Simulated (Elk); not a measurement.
A metal with nuclear charge 74.32 (W–Re)

In a virtual crystal each site holds one averaged atom with a fractional nuclear charge, a model of a random alloy or of doping without local disorder.

Elk 11.2.3 (with local patches), all-electron APW+lo, LDA, scalar-relativistic bands, R·Kmax = 7.5, lmax = 8, energies extrapolated to zero smearing, Fermi–Dirac smearing of 0.082 eV, spheres of 2.46 bohr, meshes bcc 17×17×17, fcc 17×17×17, hcp 16×16×9; all structures at 15.76 Å³/atom, hcp at c/a = 1.62. For eight real non-magnetic metals such differences agreed with a second LAPW code within 2 meV/atom on the same meshes, but the meshes themselves leave up to 10 meV/atom. N(EF) comes from the interpolated density of states. The volume was set, not relaxed.

| structure | E − E(bcc, no spin) (meV/atom) | N(EF), interpolated DOS (states/eV/atom) |
| --- | --- | --- |
| bcc | 0.0 | 0.74 |
| fcc | 244.1 | ? |
| hcp | 322.0 | ? |

(1) Give the missing entry: row "fcc", column "N(EF), interpolated DOS (states/eV/atom)".

(2) What belongs in the row "hcp", column "N(EF), interpolated DOS (states/eV/atom)"?

Answers

(1) 0.95.

(2) 1.42.

Run times: 3 timed runs behind this took 47 s to 2 min of wall time each, on one thread of Arm Neoverse N1. Launch command: `OMP_NUM_THREADS=1 elk`. The hosts were shared, so the times are rough.
